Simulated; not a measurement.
Input

```yaml
crystal:
  lattice:
    - [-3.8501070709, 3.8179178892, 1.5603438217]
    - [3.8179178892, -3.8501070709, 1.5603438217]
    - [2.1152174117, 2.1152174117, -1.6192983668]
  atoms:
    - { symbol: Tl, position: [0.9990123474, 0.0009876526, 0.0] }
    - { symbol: Tl, position: [0.7509876526, 0.2490123474, 0.5] }
hamiltonian:
  xc: lda
  pseudopotentials:
    kind: paw
    paw:
      Tl: "pseudopotentials/Tl.paw"
basis:
  ecutwfc: 420
  fft_grid_basis: typed
kpoints:
  mp_grid: { grid: [13, 13, 12], shift: [0, 0, 0] }
magnetization:
  spin_polarized: false
scf:
  occupations: { method: fermi_dirac, width: 0.1 }
  lower_state_search: "off"
output:
  stress: true
```

Output

```
Warning: the record states the generating functional pbe (its physics header spells it `PBE`), which answers neither for hamiltonian.xc's functional nor for the lda family's — results may be inconsistent (PPs are generated against a specific XC)
Engine: dft, aarch64-unknown-linux-gnu
Pseudopotentials: kind: paw
Pseudopotential: Tl, paw, valence charge 13, recommended cutoff 420 eV (normal) 
Functional definition: SPW92
  exchange = slater_x
  correlation = pw_c
Crystal: 2 atoms, lattice volume = 50.216 Å³
Basis set: ecut = 420 eV, 991 PW (Γ)
Bands: 17, of which v1, the nominal top of the filled ones, is band 13 counted from 1 (12 counted from 0)
Symmetry: 4 space group operations
Space group: C2/c (ITA 15), of the structure as read, at distance tolerance 3.7e-5 Å
k-points: 553 of 2028
Non-local potential: Tl, projectors of the file, l = 0: 2, l = 1: 2, l = 2: 2, l = 3: 1
PAW form: soft (Blöchl's): semilocal exchange-correlation on the pseudo side does not see the compensation charge
PAW frozen core: Tl, regenerated for the run's functional, and the local potential with it (the file was generated under x = pbe(κ = 0.804, μ = 0.2195149727645171), c = pbe(β = 0.06672455060314922))
PAW one-centre angular grid: Tl, 590 points (default); XC on 64 Gauss nodes
Initial density: superposition of atomic densities (neutral atoms: chi_scale 0, normalization atom), corrected by the library's trained network
Initial wavefunctions: pseudopotential atomic-orbital guess
Functional: x = slater, c = lda
SCF iter   1: F=—  HF=-22293.104965 eV  |F-HF|=—  |Δ(HF+E_count)|=         —  Δρ=5.11e-3  dr2=1.07e-2  ethr=1.77e-3  ⟨swp⟩=5.4  Hψ=47300  notcnv=0
SCF iter   2: F=—  HF=-22293.099486 eV  |F-HF|=—  |Δ(HF+E_count)|=   5.48e-3  Δρ=2.12e-3  dr2=1.93e-3  ethr=4.12e-5  ⟨swp⟩=2.6  Hψ=21117  notcnv=0
SCF iter   3: F=—  HF=-22293.098710 eV  |F-HF|=—  |Δ(HF+E_count)|=   7.76e-4  Δρ=2.17e-4  dr2=2.03e-5  ethr=7.44e-6  ⟨swp⟩=2.0  Hψ=15574  notcnv=0
SCF iter   4: F=—  HF=-22293.098715 eV  |F-HF|=—  |Δ(HF+E_count)|=   4.82e-6  Δρ=6.08e-5  dr2=1.96e-6  ethr=7.80e-8  ⟨swp⟩=2.1  Hψ=16510  notcnv=0
SCF iter   5: F=—  HF=-22293.098715 eV  |F-HF|=—  |Δ(HF+E_count)|=   3.24e-7  Δρ=1.24e-5  dr2=1.88e-7  ethr=7.52e-9  ⟨swp⟩=1.3  Hψ=9653  notcnv=0
SCF iter   6: F=-22293.098715 eV  HF=-22293.098715 eV  |F-HF|=1.32e-8  |Δ(HF+E_count)|=   2.43e-8  Δρ=4.40e-6  dr2=2.26e-8  ethr=3.85e-10  ⟨swp⟩=3.9  Hψ=27239  notcnv=0
SCF 1 converged in 6 iterations: F = -22293.098715 eV  dr2 = 2.26e-8
SCF converged after 6 iterations
Free energy (F): -22293.098715 eV
Harris-Foulkes:  -22293.098715 eV  (|F-HF|=1.32e-8)
Internal energy: -22293.067755 eV  (E = F + TS)
E sigma→0 (E₀):  -22293.083235 eV
Entropy (-TS):   -0.030960 eV (-15.480 meV/atom)
Fermi energy:    11.981796 eV
--- Per-component energies (eV) ---
  E_band       = 54.003729
  E_kinetic    = 670.238710
  E_local      = -1604.626757  (includes V_loc(G=0)·N_el)
  E_nonlocal   = 642.748991
  E_hartree    = 592.263816
  E_xc         = -459.478920
  E_vxc        = -288.321512  (∫ρ·V_xc dr)
  E_paw        = -19736.623042  (= ΣΔE_a)
  E_vpaw       = -550.563602  (= ΣTr[D̂ρ^β])
  E_aug_tail   = 0.000064  (compensation charges beyond the density's cutoff)
  E_ewald      = -2397.307496
  E_core_change = -0.283122  (= ΣΔE_core)
  E_smearing   = -0.030960  (= −TS)
  E_closure    = -0.000000  (closes the sum)
  Σ components = -22293.098715   (vs F -22293.098715, Δ=0.00e0)
--- Stress (GPa, compression-positive) ---
        4.186057      -0.326220       0.127474
       -0.326220       4.186057       0.127474
        0.127474       0.127474       4.963574
  P = ⅓ Tr σ = 4.4452 GPa (44.452 kbar)
```

The run behind this (2 atoms in its input) took 11 s (wall time) on 2 threads (processor not recorded). The program was a development build.
